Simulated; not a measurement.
Level of theory: DFT PBE, scalar-relativistic, plane waves, PAW, and for the lanthanide a 4f-in-core norm-conserving potential. All cells share a 690 eV cutoff and Γ-centred k meshes spaced about 0.3 Å⁻¹ or finer (0.25 for metals, 2π included). No spin polarisation.

Relaxed structures of Sm3Ta, with energies over the first row. Coordination counts all near atoms (those within 1.25 times the shortest distance at each site; a plus sign parts nearer from farther groups; a slash parts the counts of unlike sites).

| # | form | sites | V (Å³/atom) | coordination | ΔE (meV/atom) |
| --- | --- | --- | --- | --- | --- |
| 1 | P4/mmm | Sm 2h, 1b; Ta 1a | 28.8 | Sm 4+8/8+4, Ta 12 | 0 |
| 2 | P6_3/mcm | Sm 6g; Ta 2b | 29.4 | Sm 8, Ta 8 | 39 |
| 3 | Ni3Sn (D0_19) type, P6_3/mmc | Sm 6h; Ta 2d | 28.3 | Sm 12, Ta 12 | 39 |
| 4 | BiF3 (D0_3) type, Fm-3m | Sm 8c, 4b; Ta 4a | 27.4 | Sm 8+6, Ta 8+6 | 142 |

A further structure, relaxed alike:

```yaml
crystal:
  lattice:
    - [4.81766, 0.00000, 0.00000]
    - [0.00000, 4.81766, 0.00000]
    - [0.00000, 0.00000, 4.81766]
  atoms:
    - { symbol: Sm, position: [0.00000, 0.50000, 0.50000] }
    - { symbol: Sm, position: [0.50000, 0.00000, 0.50000] }
    - { symbol: Sm, position: [0.50000, 0.50000, 0.00000] }
    - { symbol: Ta, position: [0.00000, 0.00000, 0.00000] }
```

Problem. Place it among the others.

Solution. It falls between rows 3 and 4, 82 meV/atom above row 1, with space group Pm-3m (No. 221) and 28.0 Å³/atom; it is of the Cu3Au (L1_2) type. Counting all near atoms, this cell has Sm 12, Ta 12 and row 1 has Sm 4+8/8+4, Ta 12. Around Sm lie 4 Ta at 3.41 Å and 8 Sm at 3.41 Å; around Ta lie 12 Sm at 3.41 Å.

Even the lowest cell shown lies +0.33 eV/atom against the elements' standard structures at this level. For metals, differences of a few meV/atom aren't resolved. Spin–orbit coupling, which can matter for Ta, is left out. With atoms moved at random, row 1 (by 50 meV/atom) fell into a lower structure. Row 2, row 3, row 4 and the further cell had no clear such test and can be saddle points. Some types were kept out of the candidates beforehand, so the set may lack a known form.

The lanthanide is trivalent by construction, without f bands, f moments or other valences. The reference runs of the other elements, and any phases without the lanthanide, used 420 eV, which shifts energies against them by under 10 meV/atom. The lanthanide's reference is the lowest of its hcp, dhcp and fcc cells.

Wall-clock times, where recorded: PBE cell relaxation (5 runs, 4 to 8 atoms), 39 s to 3.2 min each on one thread; PBE phonon run, 5.5 min on 3 threads. They ran on Intel Xeon 6975P-C (Granite Rapids). Launch command of the longest: `dft run input.yaml --threads 3 --pin off --max-ram 8448MiB --backend cpu --events-out ev --progress --plain --runs-dir out`. Each time covers all that its run computed. The hosts were shared with other jobs. The program was a development build.
